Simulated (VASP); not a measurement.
Crystal: PtS.

```
CELL_PARAMETERS angstrom
0.00000 2.89541 2.89541
2.89541 0.00000 2.89541
2.89541 2.89541 0.00000
ATOMIC_POSITIONS crystal
Pt 0.00000 0.00000 0.00000
S 0.25000 0.25000 0.25000
```

The cell comes from a database or a generator and needn't be the stable form of this composition.

Program: VASP 6.6.1. Alike in all runs: task single point; cell as given; k mesh 6 × 6 × 6; cutoff (eV) 520; smearing gaussian 0.05 eV.

**Question.** Order these runs on this cell by their pressure, lowest first.
A. level r2SCAN; potentials or basis VASP PAW PBE potentials, release 64 (Pt, S); spin collinear, ferromagnetic start; fixed moment (μB) 3
B. level r2SCAN+U; potentials or basis VASP PAW PBE potentials, release 64 (Pt, S); spin collinear, random start; U Pt d U = 8 eV
C. level LDA+U; potentials or basis VASP PAW LDA potentials, release 64 (Pt, S); spin collinear, ferromagnetic start; U Pt d U = 8 eV

**Answer.** C (-22.5 GPa), B (-19.1 GPa), A (-3.9 GPa).

Caveats: the PAW data sets were made with another functional, which shifts forces and pressure a little (some runs); the moment is held away from its start (some runs); the total moment is fixed, so each spin has its own Fermi level (some runs).

Wall times with 2 atoms in the input: LDA+U single point, 18 s; r2SCAN+U single point, 61 s; r2SCAN single point, 70 s. They ran on one MPI rank of Intel Xeon Platinum 8559C (Emerald Rapids). Launch command: `mpirun -np 1 vasp_std > vasp.out`. Each time covers all that its run computed. The hosts were shared with other jobs, which can slow a run.
